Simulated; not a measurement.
**armchair graphene nanoribbon (N = 5, H edges): bands by functional and under strain**

Aim: is the armchair graphene nanoribbon (N = 5, H edges) a metal or a semiconductor?

Method: DFT PBE, plane waves, PAW; relaxation of a wire's period, in the first sound run; inputs show where later runs differ.

## 1. Set-up

The cell holds 14 atoms: 10 C and 4 H. Cell: a = 13.772 Å, b = 7.000 Å, c = 4.260 Å, α = 90.0°, β = 90.0°, γ = 90.0°. Vacuum lies along a and b. The structure's axis is c.

## 2. Relaxing the period

Band widths follow the bond lengths, so the wire is relaxed first. The atoms and the third cell vector are free; the box across stays fixed as vacuum. A Fermi-Dirac smearing is set since the result may be a metal. The pressure printed is a third of the stress's trace over the whole box, vacuum included; only the stress along the axis is relaxed.

input.yaml reads:

```yaml
crystal:
  lattice:
    - [13.772, 0.0, 0.0]
    - [0.0, 7.0, 0.0]
    - [0.0, 0.0, 4.26]
  atoms:
    - { symbol: C, position: [0.321423699, 0.5, 0.0] }
    - { symbol: C, position: [0.500011569, 0.5, 0.0] }
    - { symbol: C, position: [0.678599439, 0.5, 0.0] }
    - { symbol: C, position: [0.321423699, 0.5, 0.333333333] }
    - { symbol: C, position: [0.500011569, 0.5, 0.333333333] }
    - { symbol: C, position: [0.678599439, 0.5, 0.333333333] }
    - { symbol: H, position: [0.254138832, 0.5, 0.458920188] }
    - { symbol: H, position: [0.745884306, 0.5, 0.458920188] }
    - { symbol: C, position: [0.410717634, 0.5, 0.5] }
    - { symbol: C, position: [0.589305504, 0.5, 0.5] }
    - { symbol: C, position: [0.410717634, 0.5, 0.833333333] }
    - { symbol: C, position: [0.589305504, 0.5, 0.833333333] }
    - { symbol: H, position: [0.254138832, 0.5, 0.874413146] }
    - { symbol: H, position: [0.745884306, 0.5, 0.874413146] }
kpoints:
  mp_grid: { grid: [1, 1, 19] }
scf:
  occupations: { method: fermi_dirac, width: 0.05 }
hamiltonian:
  xc: pbe
relax:
  cell: { fix: [a, b, alpha, beta, gamma] }
  max_steps: 60
```

Launch:

```sh
$ dft run input.yaml --threads 8 --pin off --max-ram 16384MiB --backend cpu --events-out ev --progress --plain --runs-dir out
```

Numbers of over 12 decimals in the logs are rounded to 6 here.

Log:

```text
Engine: dft, x86_64-unknown-linux-gnu
Pseudopotentials: kind: paw
Pseudopotential: C, paw, valence charge 4, recommended cutoff 420 eV (normal), C.paw
Pseudopotential: H, paw, valence charge 1, recommended cutoff 420 eV (normal), H.paw
Functional definition: PBE
  parameter kappa = 0.804
  parameter beta = 0.066725
  exchange = pbe_x(kappa = kappa, mu = beta*pi^2/3)
  correlation = pbe_c(beta = beta)
Crystal: 14 atoms, lattice volume = 410.681 Å³
Basis set: ecut = 420 eV, 8035 PW (Γ), exchange–correlation on 192×96×60 points (8 copies of the dense FFT grid, shifted against one another)
Bands: 36, of which v1, the nominal top of the filled ones, is band 22 counted from 1 (21 counted from 0)
Symmetry: 8 space group operations
Space group: Pmmm (ITA 47), of the structure as read, at distance tolerance 7.4e-5 Å
k-points: 10 of 19
Non-local potential: C, projectors of the file, l = 0: 2, l = 1: 2, l = 2: 1
Non-local potential: H, projectors of the file, l = 0: 2, l = 1: 1
PAW form: soft (Blöchl's): semilocal exchange-correlation on the pseudo side does not see the compensation charge
PAW one-centre angular grid: C, 110 points (default); XC on 64 Gauss nodes
PAW one-centre angular grid: H, 110 points (default); XC on 64 Gauss nodes
Initial density: superposition of atomic densities (neutral atoms: chi_scale 0, normalization atom), corrected by the library's trained network
Initial wavefunctions: pseudopotential atomic-orbital guess
Functional: x = pbe(κ = 0.804, μ = 0.219515), c = pbe(β = 0.066725)
SCF iter   1: F=—  HF=-2572.377046 eV  |F-HF|=—  |Δ(HF+E_count)|=         —  Δρ=2.53e-3  dr2=8.85e-2  ethr=1.77e-3  ⟨swp⟩=7.6  Hψ=1984  notcnv=0  defer=34
preconditioner: auto → Resta (q_TF=auto, 1.880 Å⁻¹)  ε∞=1.8  [insulator: Δε(μ)=0.339 eV  Ē_g=13.812 eV  σ=0.050 eV  W_gap=0.93  n_scr=50 (ndim 8)  ℏωp=12.2 eV  f_vac=0.653  D(μ)=0.13/eV (n_scr^D=0)  ε∞_Penn≈1.8  vacuum switching on, ρ_ref=1.4e-2 e/Å³]
SCF iter   2: F=—  HF=-2572.357488 eV  |F-HF|=—  |Δ(HF+E_count)|=   1.96e-2  Δρ=1.79e-3  dr2=1.60e-2  ethr=2.01e-4  ⟨swp⟩=2.3  Hψ=610  notcnv=0  defer=82
SCF iter   3: F=—  HF=-2572.355112 eV  |F-HF|=—  |Δ(HF+E_count)|=   2.38e-3  Δρ=7.51e-4  dr2=2.46e-3  ethr=3.63e-5  ⟨swp⟩=2.0  Hψ=491  notcnv=0  defer=82
SCF iter   4: F=—  HF=-2572.355825 eV  |F-HF|=—  |Δ(HF+E_count)|=   7.13e-4  Δρ=2.38e-4  dr2=2.78e-4  ethr=5.58e-6  ⟨swp⟩=3.0  Hψ=548  notcnv=0  defer=82
SCF iter   5: F=—  HF=-2572.356097 eV  |F-HF|=—  |Δ(HF+E_count)|=   2.72e-4  Δρ=5.70e-5  dr2=1.43e-5  ethr=6.31e-7  ⟨swp⟩=2.1  Hψ=480  notcnv=0  defer=82
SCF iter   6: F=—  HF=-2572.356206 eV  |F-HF|=—  |Δ(HF+E_count)|=   1.09e-4  Δρ=1.87e-5  dr2=1.18e-6  ethr=3.25e-8  ⟨swp⟩=2.0  Hψ=611  notcnv=0  defer=82
SCF iter   7: F=-2572.356206 eV  HF=-2572.356206 eV  |F-HF|=5.70e-8  |Δ(HF+E_count)|=   2.14e-7  Δρ=3.93e-6  dr2=3.01e-8  ethr=2.27e-10  ⟨swp⟩=3.4  Hψ=1293  notcnv=0
SCF 1 converged in 7 iterations: F = -2572.356206 eV  dr2 = 3.01e-8
  greatest PAW one-centre occupation: 0.674 electrons in one spin orbital (limit 2), on the C atom at site 4 (counted from 0), in its partial waves of l = 0
relax step   1: F+E_penalty+E_count = -2572.35620646 eV  Δ(F+E_penalty+E_count) = +0.000e0 eV  max|allowed force component| = 2.483e0 eV/Å  Δτ_max = 0.0000 Å  P = +0.366 GPa  Ω = 410.681 Å³  fix = [a, b, alpha, beta, gamma]  reactions: a +0.381, b +0.093 GPa  (7 SCF iters, dr2 threshold 1.00e-7 eV, accepted)
Crystal: 14 atoms, lattice volume = 415.189 Å³
Basis set: ecut = 420 eV, 8159 PW (Γ), exchange–correlation on 192×96×60 points (8 copies of the dense FFT grid, shifted against one another)
Initial density: handed on by an earlier stage of this run
Initial wavefunctions: those handed on with the density
iter 1 solved again at ethr=1.91e-4 eV; its pass at ethr=3.10e-3 eV (dr2=8.42e-2 eV) is discarded
SCF iter   1: F=—  HF=-2572.579659 eV  |F-HF|=—  |Δ(HF+E_count)|=         —  Δρ=5.54e-3  dr2=8.90e-2  ethr=1.91e-4  ⟨swp⟩=3.7  Hψ=1612  notcnv=0
preconditioner: auto → Resta (q_TF=auto, 1.877 Å⁻¹)  ε∞=1.8  [insulator: Δε(μ)=0.360 eV  Ē_g=13.597 eV  σ=0.050 eV  W_gap=0.95  n_scr=50 (ndim 8)  ℏωp=12.1 eV  f_vac=0.661  D(μ)=0.11/eV (n_scr^D=0)  ε∞_Penn≈1.8  vacuum switching on, ρ_ref=1.3e-2 e/Å³]
SCF iter   2: F=—  HF=-2572.559831 eV  |F-HF|=—  |Δ(HF+E_count)|=   1.98e-2  Δρ=2.36e-3  dr2=1.26e-2  ethr=1.91e-4  ⟨swp⟩=2.1  Hψ=660  notcnv=0
SCF iter   3: F=—  HF=-2572.558774 eV  |F-HF|=—  |Δ(HF+E_count)|=   1.06e-3  Δρ=1.01e-3  dr2=2.19e-3  ethr=2.86e-5  ⟨swp⟩=2.0  Hψ=521  notcnv=0
SCF iter   4: F=—  HF=-2572.558870 eV  |F-HF|=—  |Δ(HF+E_count)|=   9.66e-5  Δρ=2.34e-4  dr2=1.29e-4  ethr=4.99e-6  ⟨swp⟩=2.6  Hψ=602  notcnv=0
SCF iter   5: F=—  HF=-2572.559011 eV  |F-HF|=—  |Δ(HF+E_count)|=   1.41e-4  Δρ=6.04e-5  dr2=1.71e-5  ethr=2.93e-7  ⟨swp⟩=2.1  Hψ=546  notcnv=0
SCF iter   6: F=-2572.559011 eV  HF=-2572.559011 eV  |F-HF|=1.62e-7  |Δ(HF+E_count)|=   4.27e-8  Δρ=1.56e-5  dr2=1.05e-6  ethr=3.18e-9  ⟨swp⟩=3.9  Hψ=1396  notcnv=0
SCF 2 converged in 6 iterations: F = -2572.559011 eV  dr2 = 1.05e-6
  greatest PAW one-centre occupation: 0.675 electrons in one spin orbital (limit 2), on the C atom at site 5 (counted from 0), in its partial waves of l = 0
relax step   2: F+E_penalty+E_count = -2572.55901125 eV  Δ(F+E_penalty+E_count) = -2.028e-1 eV  max|allowed force component| = 7.556e-1 eV/Å  Δτ_max = 0.0522 Å  P = +0.086 GPa  Ω = 415.189 Å³  energy of the carried Pulay correction = -3.885e-3 eV  fix = [a, b, alpha, beta, gamma]  reactions: a +0.360, b +0.081 GPa  (6 SCF iters, dr2 threshold 1.40e-6 eV, accepted)
Crystal: 14 atoms, lattice volume = 415.630 Å³
Basis set: ecut = 420 eV, 8175 PW (Γ), exchange–correlation on 192×96×60 points (8 copies of the dense FFT grid, shifted against one another)
iter 1 solved again at ethr=2.09e-5 eV; its pass at ethr=3.10e-3 eV (dr2=9.20e-3 eV) is discarded
SCF iter   1: F=—  HF=-2572.577647 eV  |F-HF|=—  |Δ(HF+E_count)|=         —  Δρ=1.82e-3  dr2=9.79e-3  ethr=2.09e-5  ⟨swp⟩=2.2  Hψ=1446  notcnv=0
preconditioner: auto → Resta (q_TF=auto, 1.877 Å⁻¹)  ε∞=1.8  [insulator: Δε(μ)=0.415 eV  Ē_g=13.605 eV  σ=0.050 eV  W_gap=0.97  n_scr=50 (ndim 8)  ℏωp=12.1 eV  f_vac=0.660  D(μ)=0.07/eV (n_scr^D=0)  ε∞_Penn≈1.8  vacuum switching on, ρ_ref=1.3e-2 e/Å³]
SCF iter   2: F=—  HF=-2572.575053 eV  |F-HF|=—  |Δ(HF+E_count)|=   2.59e-3  Δρ=7.67e-4  dr2=1.41e-3  ethr=2.09e-5  ⟨swp⟩=2.0  Hψ=501  notcnv=0
SCF iter   3: F=—  HF=-2572.574856 eV  |F-HF|=—  |Δ(HF+E_count)|=   1.97e-4  Δρ=3.03e-4  dr2=2.59e-4  ethr=3.20e-6  ⟨swp⟩=2.0  Hψ=523  notcnv=0
SCF iter   4: F=—  HF=-2572.574955 eV  |F-HF|=—  |Δ(HF+E_count)|=   9.91e-5  Δρ=6.78e-5  dr2=9.96e-6  ethr=5.89e-7  ⟨swp⟩=2.5  Hψ=593  notcnv=0
SCF iter   5: F=-2572.574957 eV  HF=-2572.574958 eV  |F-HF|=1.66e-7  |Δ(HF+E_count)|=   2.43e-6  Δρ=1.54e-5  dr2=7.97e-7  ethr=3.18e-9  ⟨swp⟩=5.0  Hψ=1203  notcnv=0
SCF 3 converged in 5 iterations: F = -2572.574957 eV  dr2 = 7.97e-7
  greatest PAW one-centre occupation: 0.677 electrons in one spin orbital (limit 2), on the C atom at site 3 (counted from 0), in its partial waves of l = 0
relax step   3: F+E_penalty+E_count = -2572.57495737 eV  Δ(F+E_penalty+E_count) = -1.595e-2 eV  max|allowed force component| = 4.847e-2 eV/Å  Δτ_max = 0.0148 Å  P = +0.061 GPa  Ω = 415.630 Å³  energy of the carried Pulay correction = -4.264e-3 eV  fix = [a, b, alpha, beta, gamma]  reactions: a -0.005, b +0.079 GPa  (5 SCF iters, dr2 threshold 1.40e-6 eV, accepted)
[...]
relax step   4: F+E_penalty+E_count = -2572.57508869 eV  Δ(F+E_penalty+E_count) = -1.313e-4 eV  max|allowed force component| = 1.889e-2 eV/Å  Δτ_max = 0.0016 Å  P = +0.020 GPa  Ω = 415.754 Å³  energy of the carried Pulay correction = -4.370e-3 eV  fix = [a, b, alpha, beta, gamma]  reactions: a -0.010, b +0.079 GPa  (4 SCF iters, dr2 threshold 1.47e-7 eV, accepted)
[...]
relax step   5: F+E_penalty+E_count = -2572.57508296 eV  Δ(F+E_penalty+E_count) = +5.730e-6 eV  max|allowed force component| = 3.022e-2 eV/Å  Δτ_max = 0.0026 Å  P = +0.048 GPa  Ω = 415.689 Å³  energy of the carried Pulay correction = -4.314e-3 eV  fix = [a, b, alpha, beta, gamma]  (5 SCF iters, dr2 threshold 2.23e-8 eV, rejected (line search))
[...]
relax step   6: F+E_penalty+E_count = -2572.57512567 eV  Δ(F+E_penalty+E_count) = -3.698e-5 eV  max|allowed force component| = 1.846e-3 eV/Å  Δτ_max = 0.0011 Å  P = +0.026 GPa  Ω = 415.739 Å³  energy of the carried Pulay correction = -4.357e-3 eV  fix = [a, b, alpha, beta, gamma]  reactions: a +0.005, b +0.079 GPa  (7 SCF iters, accepted)
Initial wavefunctions: pseudopotential atomic-orbital guess (no wavefunctions were taken with the density)
iter 1 solved again at ethr=4.41e-7 eV; its pass at ethr=3.10e-3 eV (dr2=1.94e-4 eV) is discarded
SCF iter   1: F=—  HF=-2572.578359 eV  |F-HF|=—  |Δ(HF+E_count)|=         —  Δρ=6.78e-5  dr2=1.33e-6  ethr=4.41e-7  ⟨swp⟩=5.0  Hψ=3201  notcnv=0
preconditioner: auto → Resta (q_TF=auto, 1.876 Å⁻¹)  ε∞=1.8  [insulator: Δε(μ)=0.409 eV  Ē_g=13.612 eV  σ=0.050 eV  W_gap=0.97  n_scr=50 (ndim 8)  ℏωp=12.1 eV  f_vac=0.660  D(μ)=0.07/eV (n_scr^D=0)  ε∞_Penn≈1.8  vacuum switching on, ρ_ref=1.3e-2 e/Å³]
SCF iter   2: F=—  HF=-2572.579252 eV  |F-HF|=—  |Δ(HF+E_count)|=   8.93e-4  Δρ=3.43e-5  dr2=3.23e-7  ethr=3.03e-9  ⟨swp⟩=2.7  Hψ=763  notcnv=0  defer=2
SCF iter   3: F=—  HF=-2572.579644 eV  |F-HF|=—  |Δ(HF+E_count)|=   3.92e-4  Δρ=3.86e-6  dr2=1.95e-8  ethr=7.35e-10  ⟨swp⟩=2.3  Hψ=645  notcnv=0  defer=4
SCF iter   4: F=—  HF=-2572.579653 eV  |F-HF|=—  |Δ(HF+E_count)|=   8.90e-6  Δρ=6.79e-7  dr2=1.63e-9  ethr=4.43e-11  ⟨swp⟩=2.1  Hψ=537  notcnv=0  defer=4
SCF iter   5: F=—  HF=-2572.579653 eV  |F-HF|=—  |Δ(HF+E_count)|=   1.99e-8  Δρ=3.19e-7  dr2=1.09e-9  ethr=3.69e-12  ⟨swp⟩=2.4  Hψ=597  notcnv=0  defer=4
SCF iter   6: F=-2572.579653 eV  HF=-2572.579653 eV  |F-HF|=1.76e-9  |Δ(HF+E_count)|=   1.93e-9  Δρ=8.42e-8  dr2=3.16e-11  ethr=1.00e-12  ⟨swp⟩=3.6  Hψ=1389  notcnv=0
SCF 7 converged in 6 iterations: F = -2572.579653 eV  dr2 = 3.16e-11
relax step   7: F+E_penalty+E_count = -2572.57965280 eV  Δ(F+E_penalty+E_count) = -4.527e-3 eV  max|allowed force component| = 2.492e-3 eV/Å  Δτ_max = 0.0000 Å  P = +0.039 GPa  Ω = 415.739 Å³  fix = [a, b, alpha, beta, gamma]  reactions: a +0.004, b +0.099 GPa  stress off target by 1.27e-2 GPa on what of the cell is left free  SCF on the basis re-selected at this cell (its energy is not comparable with the rows above)  (6 SCF iters)
basis re-selected at this cell: Δ(F+E_penalty+E_count) = -4.527e-3 eV, ΔP = +0.012 GPa vs the last step (what re-selecting the basis moved, of the pressure what is left beyond the Pulay correction that the steps carried, after the strain that the cell walked since its last selection, with what the two solves' SCF thresholds leave and, on support functions, any second-order correction that the steps lacked; it is no m [...]
SCF converged after 6 iterations
Free energy (F): -2572.579653 eV
Harris-Foulkes:  -2572.579653 eV  (|F-HF|=1.76e-9)
Internal energy: -2572.578745 eV  (E = F + TS)
E sigma→0 (E₀):  -2572.579199 eV
Entropy (-TS):   -0.000907 eV (-0.065 meV/atom)
Fermi energy:    -1.355655 eV
--- Per-component energies (eV) ---
  E_band       = -444.327542
  E_kinetic    = 960.471777
  E_local      = -7790.789951  (includes V_loc(G=0)·N_el)
  E_nonlocal   = 280.105406
  E_hartree    = 3407.460160
  E_xc         = -514.419766
  E_vxc        = -638.338868  (∫ρ·V_xc dr)
  E_paw        = -995.597563  (= ΣΔE_a)
  E_vpaw       = -70.690934  (= ΣTr[D̂ρ^β])
  E_aug_tail   = -0.005419  (compensation charges beyond the density's cutoff)
  E_ewald      = 2080.196612
  E_smearing   = -0.000907  (= −TS)
  E_closure    = 0.000000  (closes the sum)
  Σ components = -2572.579653   (vs F -2572.579653, Δ=0.00e0)
--- Forces (eV/Å), atoms counted from 1 ---
  atom   1  C     -0.00249194    -0.00000000    -0.00095185
  atom   2  C      0.00000000    -0.00000000    -0.00133033
  atom   3  C      0.00249194    -0.00000000    -0.00095185
  atom   4  C     -0.00249194     0.00000000     0.00095185
  atom   5  C      0.00000000     0.00000000     0.00133033
  atom   6  C      0.00249194     0.00000000     0.00095185
  atom   7  H     -0.00006604    -0.00000000    -0.00094339
  atom   8  H      0.00006604     0.00000000    -0.00094339
  atom   9  C      0.00163350    -0.00000000     0.00084944
  atom  10  C     -0.00163350    -0.00000000     0.00084944
  atom  11  C      0.00163350     0.00000000    -0.00084944
  atom  12  C     -0.00163350     0.00000000    -0.00084944
  atom  13  H     -0.00006604    -0.00000000     0.00094339
  atom  14  H      0.00006604    -0.00000000     0.00094339
  max |Σ_I F_I| component: 4.20e-19 eV/Å
--- Stress (GPa, compression-positive) ---
        0.003616       0.000000      -0.000000
        0.000000       0.099301      -0.000000
       -0.000000      -0.000000       0.012738
  P = ⅓ Tr σ = 0.0386 GPa (0.386 kbar)
--- Relaxed structure (6 steps of the walk, 5 accepted, 1 SCFs on fresh bases) ---
  F+E_penalty+E_count = -2572.57965280 eV   max|allowed force component| = 2.492e-3 eV/Å   (the final SCF, on the basis selected at the relaxed cell)
  cell:  # Å, volume = 415.7392 Å³
    - [13.772, 0.0, 0.0]
    - [0.0, 7.0, 0.0]
    - [0.0, 0.0, 4.312469]
  atoms:
    - { symbol: C, position: [0.322996, 0.5, 0.00772366] }
    - { symbol: C, position: [0.500012, 0.5, -0.000250482] }
    - { symbol: C, position: [0.677027, 0.5, 0.00772366] }
    - { symbol: C, position: [0.322996, 0.5, 0.325610] }
    - { symbol: C, position: [0.500012, 0.5, 0.333584] }
    - { symbol: C, position: [0.677027, 0.5, 0.325610] }
    - { symbol: H, position: [0.253305, 0.5, 0.444400] }
    - { symbol: H, position: [0.746718, 0.5, 0.444400] }
    - { symbol: C, position: [0.410351, 0.5, 0.500138] }
    - { symbol: C, position: [0.589672, 0.5, 0.500138] }
    - { symbol: C, position: [0.410351, 0.5, 0.833195] }
    - { symbol: C, position: [0.589672, 0.5, 0.833195] }
    - { symbol: H, position: [0.253305, 0.5, 0.888933] }
    - { symbol: H, position: [0.746718, 0.5, 0.888933] }
```

Elapsed: 6.3 s, on 8 threads of AMD EPYC 9R45, shared host; peak memory 1.1 GiB; 26 s of CPU time.

Relaxation path:

```csv
step,energy less that of the first step (eV),largest force component (eV/Å),pressure (GPa),volume (Å³)
1,0.0000,2.4832,0.37,410.68
2,-0.2028,0.7556,0.09,415.19
3,-0.2188,0.0485,0.06,415.63
4,-0.2189,0.0189,0.02,415.75
5,-0.2189,0.0302,0.05,415.69
6,-0.2189,0.0018,0.03,415.74
7*,-0.2234,0.0025,0.04,415.74
```

Relaxation steps marked * repeat the geometry before them on a plane-wave basis chosen anew for their cell, so energy and pressure can jump there. Relaxation step 5 was tried and not accepted.

Forces are held to the 8 operations that the run works with; a distortion that breaks them can't arise in this run.

```csv
cell as run,before,after,change
c (Å),4.260,4.312,+1.2 %
```

The atoms that moved most (Å, along periodic axes as changes of fractional coordinates times the final cell, across vacuum about the mean position):

```
atom      dx     dy      dz  length
  H7  -0.011  0.000  -0.063   0.064
  H8   0.011  0.000  -0.063   0.064
 H13  -0.011  0.000   0.063   0.064
 H14   0.011  0.000   0.063   0.064
  C1   0.022  0.000   0.033   0.040
  C3  -0.022  0.000   0.033   0.040
  C4   0.022  0.000  -0.033   0.040
  C6  -0.022  0.000  -0.033   0.040
```

Numbers from this step:

- energy at zero smearing: -2572.5792 eV
- cell length along the wire: 4.312 Å

The cell's length comes to 4.312 Å with spin left out.

(Continued in part 2 of 3.)

[Logs are printed without paths, hosts, clocks, repeated set-up lines and the standing remarks that a program may print on its own settings, such as how far it seeks lower states.]

[Hosts, paths, dates, database ids (printed as entryN), source tags and the programs' standing remarks are cut or masked in the printed files.]
